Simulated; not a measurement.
The elements of this relaxed trial crystal are hidden behind letters.

```
lattice vectors (Å)
   3.1374    0.0000    0.0000
   0.0000    3.1374    0.0000
   0.0000    0.0000    8.8668
fractional positions
X 0.0000 0.0000 0.0000
X 0.5000 0.5000 0.2447
X 0.5000 0.5000 0.7553
Z 0.0000 0.0000 0.5000
Q 0.5000 0.0000 0.3652
Q 0.0000 0.5000 0.6348
Q 0.5000 0.0000 0.8776
Q 0.0000 0.5000 0.1224
```

Level of theory: DFT PBE, scalar-relativistic, plane waves, PAW. Cutoff 420 eV, Γ-centred 10×10×4 mesh (8-atom cell), Gaussian smearing of 0.02 eV, no spin polarisation.

```
Space group                                : P-4m2 (No. 115)
Conventional cell                          : a = 3.137 Å, c = 8.867 Å
Volume per atom                            : 10.91 Å³
Density                                    : 3.90 g/cm³
Energy over the elements                   : −0.033 eV/atom
Gap on the 10×10×4 mesh of the 8-atom cell : 1.42 eV
```

Energies are uncorrected and count from the elements' standard states at the same level.

Question: X is a p-block element of period 3, Z is a p-block element of period 4 and Q is a p-block element of period 2. Which elements are they?

Answer: X = Si, Z = Ge, Q = C, so the formula is Si3GeC4. Density times volume gives a mean mass of 3.90 × 10.91/1.6605 = 25.6 u per atom, and this set has 25.6 u. Among the elements that the hints allow, noble gases aside, only these give it. Around Si on a site of symmetry -4m2 lie 4 C at 1.91 Å; Ge has 4 C at 1.97 Å; around C on its first site lie 2 Si at 1.90 Å and 2 Ge at 1.97 Å; 2 more sites not described.

Kohn–Sham gaps at this level usually fall short of measured ones. A structure relaxed within its symmetry needn't be a true minimum.

Wall times with 8 atoms in the input, where recorded: PBE single point, 16 s; PBE cell relaxation (2 runs), 1.9 to 2.8 min each. They ran on one thread of Intel Xeon at 2.5 GHz (Skylake/Cascade Lake). Launch command: `dft run input.yaml --threads 1 --pin off --max-ram 2560MiB --backend cpu --events-out ev --progress --plain --runs-dir out`. Each time covers all that its run computed. The hosts were shared with other jobs. The program was a development build.
